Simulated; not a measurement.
# Energy, volume and coordination in SnBi2O5

The calculation used DFT PBE, scalar-relativistic, plane waves, PAW. Settings: cutoff 420 eV, Γ-centred meshes spaced at most about 0.3 Å⁻¹ (2π included), Gaussian smearing. No spin polarisation.

These are static total energies at zero pressure. Rows are sorted by volume; energies count from the lowest form computed. Coordination counts O atoms around Bi and Sn (those within 1.25 times the shortest such distance or 1.15 times the sum of covalent radii, 1.27 where that leaves under three; a plus sign parts nearer from farther groups).

```
row    form    source  atoms    coordination  V (Å³/atom)  gap on mesh (eV)  ΔE (meV/atom)
  1    R-3m  invented      8    Sn 8, Bi 4+3         14.1              1.49             98
  2   I-4m2  invented      8  Sn 4+4, Bi 2+4         15.3              0.80              ?
  3  Cmc2_1  invented     16      Sn 4, Bi 5         16.7              1.70              9
  4    Cmcm  invented     16      Sn 6, Bi 6         17.4              1.88              0
  5    I4mm  invented      8      Sn 5, Bi 4         19.8              1.62            111
  6    Amm2  invented      8      Sn 5, Bi 3         29.6              2.09            177
```

The cell of row 2:

```cif
data_structure
_symmetry_space_group_name_H-M 'I-4m2'
_symmetry_Int_Tables_number 119
_cell_length_a 3.7870
_cell_length_b 3.7870
_cell_length_c 17.1062
_cell_angle_alpha 90.000
_cell_angle_beta 90.000
_cell_angle_gamma 90.000
_cell_volume 245.33
loop_
_atom_site_label
_atom_site_type_symbol
_atom_site_symmetry_multiplicity
_atom_site_Wyckoff_symbol
_atom_site_fract_x
_atom_site_fract_y
_atom_site_fract_z
_atom_site_occupancy
Sn1 Sn 2 a 0.00000 0.00000 0.00000 1
Bi1 Bi 4 e 0.00000 0.00000 0.34343 1
O1 O 2 d 0.50000 0.00000 0.25000 1
O2 O 4 f 0.00000 0.50000 0.41078 1
O3 O 4 f 0.50000 0.00000 0.43792 1
```

Question: How far above the lowest form does the open row lie?

Answer: 124 meV/atom, which puts it above row 5 and below row 6. Counting O atoms around Bi and Sn, row 2 has Sn 4+4, Bi 2+4 and the lowest form (row 4) has Sn 6, Bi 6.

An observed structure of this formula, if there is one, may be missing.

No dispersion correction is applied, so the spacing and binding between layers, chains or molecules are poorly described (I4mm, Amm2), and this can change margins and order among such cells. These runs have no spin–orbit coupling, which can matter for Bi. Kohn–Sham gaps at this level usually fall short of measured ones. The missing spin–orbit coupling can work the other way here. Cells relaxed within their symmetry can be saddle points. Some types were kept out of the candidates beforehand, so the set may lack a known form.
